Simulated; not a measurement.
input.yaml

```yaml
crystal:
  lattice:
    - [14.0, 0.0, 0.0]
    - [0.0, 14.4, 0.0]
    - [0.0, 0.0, 14.8]
  atoms:
    - { symbol: Bi, position: [0.5, 0.5, 0.5], spin: 5.0 }
  symmetry: { detect: false, time_reversal: true }
hamiltonian:
  xc: rpbe
  pseudopotentials:
    kind: paw
    paw:
      Bi: "pseudopotentials/Bi.paw"
basis:
  ecutwfc: 420
  fft_grid_basis: typed
kpoints:
  mp_grid: { grid: [1, 1, 1], shift: [0, 0, 0] }
magnetization:
  spin_polarized: true
scf:
  occupations: { method: fermi_dirac, width: 0.01 }
```

Output

```
Engine: dft, aarch64-unknown-linux-gnu
Pseudopotentials: kind: paw
Pseudopotential: Bi, paw, valence charge 15, recommended cutoff 420 eV (normal) 
Functional definition: RPBE
  parameter kappa = 0.804
  parameter beta = 0.06672455060314922
  exchange = rpbe_x(kappa = kappa, mu = beta*pi^2/3)
  correlation = pbe_c(beta = beta)
Crystal: 1 atoms, lattice volume = 2983.680 Å³
Basis set: ecut = 420 eV, 58327 PW (Γ)
Bands: 14, of which v1, the nominal top of the filled ones, is band 8 counted from 1 (7 counted from 0)
Symmetry: 1 space group operations
k-points: 1
Non-local potential: Bi, projectors of the file, l = 0: 2, l = 1: 2, l = 2: 2, l = 3: 2
PAW form: soft (Blöchl's): semilocal exchange-correlation on the pseudo side does not see the compensation charge
PAW frozen core: Bi, regenerated for the run's functional, and the local potential with it (the file was generated under x = pbe(κ = 0.804, μ = 0.2195149727645171), c = pbe(β = 0.06672455060314922))
PAW one-centre angular grid: Bi, 590 points (default); XC on 64 Gauss nodes
Initial density: superposition of atomic densities (neutral atoms: chi_scale 0, normalization atom)
Starting moments: Σ|m| = 5 μB on 1 of 1 site
Initial wavefunctions: pseudopotential atomic-orbital guess
Functional: x = rpbe, c = pbe(β = 0.06672455060314922)
iter 1 solved again at ethr=8.21e-5 eV; its pass at ethr=3.10e-3 eV (dr2=1.23e-2 eV) is discarded
SCF iter   1: F=—  HF=-12407.720202 eV  |F-HF|=—  |Δ(HF+E_count)|=         —  Δρ=1.78e-2 (↑1.75e-2 ↓1.78e-2)  dr2=1.56e-2  dr2_m=8.52e0  M=3.000 μB ∫|m|=3.000 μB  β_m=0.30  ethr=8.21e-5  ⟨swp⟩=3.5  Hψ=275  notcnv=0
eigensolver tolerance schedule calibrated: the retry pair's looser diagonalisation under-reported the residual by θ = 0.21 (0.13/decade); ethr = c·dr2/N_el runs at the constant in force after the calibration composes with the one it found (an armed cap, an earlier calibration), c = 5.6e-2
spin=Collinear: Resta preconditioning applied to the charge; magnetization (m = ρ↑ − ρ↓) channel mixes plain (no charge-response kernel on spin).
SCF iter   2: F=—  HF=-12408.887364 eV  |F-HF|=—  |Δ(HF+E_count)|=    1.17e0  Δρ=1.26e-2 (↑1.25e-2 ↓1.26e-2)  dr2=3.12e-3  dr2_m=4.30e0  M=3.000 μB ∫|m|=3.000 μB  β_m=0.30  ethr=5.78e-5  ⟨swp⟩=5.0  Hψ=79  notcnv=0
spin-set hold released at iteration 2 (site moments show no strong build): the magnetisation degrees of freedom join the quasi-Newton model from the next iteration; the mixer history was kept
SCF iter   3: F=—  HF=-12409.468906 eV  |F-HF|=—  |Δ(HF+E_count)|=   5.82e-1  Δρ=8.92e-3 (↑8.92e-3 ↓8.88e-3)  dr2=2.00e-4  dr2_m=2.17e0  M=3.000 μB ∫|m|=3.000 μB  β_m=0.06  ethr=1.16e-5  ⟨swp⟩=5.5  Hψ=89  notcnv=0
SCF iter   4: F=—  HF=-12409.674853 eV  |F-HF|=—  |Δ(HF+E_count)|=   2.06e-1  Δρ=7.19e-3 (↑7.19e-3 ↓7.12e-3)  dr2=3.34e-4  dr2_m=1.40e0  M=3.000 μB ∫|m|=3.000 μB  β_m=0.32  ethr=7.42e-7  ⟨swp⟩=5.5  Hψ=90  notcnv=0
SCF iter   5: F=—  HF=-12410.033204 eV  |F-HF|=—  |Δ(HF+E_count)|=   3.58e-1  Δρ=1.49e-3 (↑1.49e-3 ↓1.44e-3)  dr2=5.11e-4  dr2_m=5.86e-2  M=3.000 μB ∫|m|=3.000 μB  β_m=0.54  ethr=7.42e-7  ⟨swp⟩=7.0  Hψ=122  notcnv=0
SCF iter   6: F=—  HF=-12410.050447 eV  |F-HF|=—  |Δ(HF+E_count)|=   1.72e-2  Δρ=4.94e-5 (↑4.94e-5 ↓3.35e-5)  dr2=3.83e-5  dr2_m=3.16e-5  M=3.000 μB ∫|m|=3.000 μB  β_m=0.72  ethr=7.42e-7  ⟨swp⟩=5.0  Hψ=87  notcnv=0  defer=4
SCF iter   7: F=—  HF=-12410.050541 eV  |F-HF|=—  |Δ(HF+E_count)|=   9.37e-5  Δρ=1.33e-5 (↑1.33e-5 ↓7.13e-6)  dr2=5.31e-6  dr2_m=2.08e-6  M=3.000 μB ∫|m|=3.000 μB  β_m=0.75  ethr=1.42e-7  ⟨swp⟩=3.5  Hψ=64  notcnv=0  defer=4
SCF iter   8: F=—  HF=-12410.050548 eV  |F-HF|=—  |Δ(HF+E_count)|=   7.18e-6  Δρ=1.84e-6 (↑1.84e-6 ↓1.08e-6)  dr2=1.21e-7  dr2_m=3.13e-8  M=3.000 μB ∫|m|=3.000 μB  β_m=0.74  ethr=1.97e-8  ⟨swp⟩=2.5  Hψ=49  notcnv=0  defer=4
SCF iter   9: F=—  HF=-12410.050548 eV  |F-HF|=—  |Δ(HF+E_count)|=   1.14e-7  Δρ=4.86e-7 (↑4.86e-7 ↓2.79e-7)  dr2=1.93e-9  dr2_m=3.53e-9  M=3.000 μB ∫|m|=3.000 μB  β_m=0.87  ethr=3.70e-10  ⟨swp⟩=3.0  Hψ=55  notcnv=0
iter 10 met the thresholds in force, and the SCF goes on: an eigenvalue changes by 1.38 meV, over its tolerance of 0.50 meV (output.eigenvalues, Limitations)
SCF iter  10: F=-12410.050548 eV  HF=-12410.050548 eV  |F-HF|=1.36e-10  |Δ(HF+E_count)|=   2.28e-8  Δρ=3.91e-8 (↑3.91e-8 ↓2.61e-8)  dr2=2.08e-11  dr2_m=2.61e-11  M=3.000 μB ∫|m|=3.000 μB  β_m=0.89  ethr=7.14e-12  ⟨swp⟩=3.5  Hψ=64  notcnv=0
SCF iter  11: F=-12410.050548 eV  HF=-12410.050548 eV  |F-HF|=1.09e-11  |Δ(HF+E_count)|=   3.69e-9  Δρ=5.48e-9 (↑5.48e-9 ↓5.08e-9)  dr2=5.49e-12  dr2_m=6.37e-14  M=3.000 μB ∫|m|=3.000 μB  ethr=1.00e-12  ⟨swp⟩=1.0  Hψ=70  notcnv=0
SCF 1 converged in 11 iterations: F = -12410.050548 eV  dr2 = 5.49e-12
iteration 11: the least curvature of the free energy that was read at this close is 0.812 (0.980 in the run's own bands): not negative
SCF converged after 11 iterations
an eigenvalue changed by more than its tolerance at an iteration that met the thresholds in force, so the SCF went on 1 time: the last check found none over its tolerance
Magnetization: 3.0000 μB (9.0000 up, 6.0000 down)
Absolute magnetization: 3.0264 μB (∫|ρ↑−ρ↓|, with the PAW one-centre terms)
Spin contamination: 0.0018 ħ² per cell (⟨S²⟩ above its minimum at these occupations)
Per-site moments (μB) at R_I (Å): [(2.9999406456374587, 5.775)]
Free energy (F): -12410.050548 eV
Harris-Foulkes:  -12410.050548 eV  (|F-HF|=1.09e-11)
Internal energy: -12410.050548 eV  (E = F + TS)
E sigma→0 (E₀):  -12410.050548 eV
Fermi energy:    -4.048617 eV
--- Per-component energies (eV) ---
  E_band       = -308.812272
  E_kinetic    = 301.422907
  E_local      = -3503.793249  (includes V_loc(G=0)·N_el)
  E_nonlocal   = 558.989082
  E_hartree    = 1381.047917
  E_xc         = -149.996730
  E_vxc        = -141.697380  (∫ρ·V_xc dr)
  E_paw        = -10678.758150  (= ΣΔE_a)
  E_vpaw       = -285.829101  (= ΣTr[D̂ρ^β])
  E_aug_tail   = -0.000413  (compensation charges beyond the density's cutoff)
  E_ewald      = -319.019804
  E_core_change = 0.057892  (= ΣΔE_core)
  E_smearing   = -0.000000  (= −TS)
  E_closure    = 0.000000  (closes the sum)
  Σ components = -12410.050548   (vs F -12410.050548, Δ=0.00e0)
--- Band table (eV) ---
  k-point 0 ↑: bands = ["-26.7533", "-26.7533", "-26.7533", "-26.7533", "-26.7533", "-14.7226", "-4.9800", "-4.9800", "-4.9800", "-0.7054", "0.3748", "0.3828", "0.4018", "0.4325"]
  k-point 0 ↓: bands = ["-26.4644", "-26.4644", "-26.4644", "-26.4644", "-26.4644", "-13.0613", "-3.1173", "-3.1173", "-3.1171", "0.0548", "0.6998", "0.8241", "0.8491", "0.8668"]
```

Timing: the run behind this took 21 s on 2 threads (processor not recorded). The program was a development build.
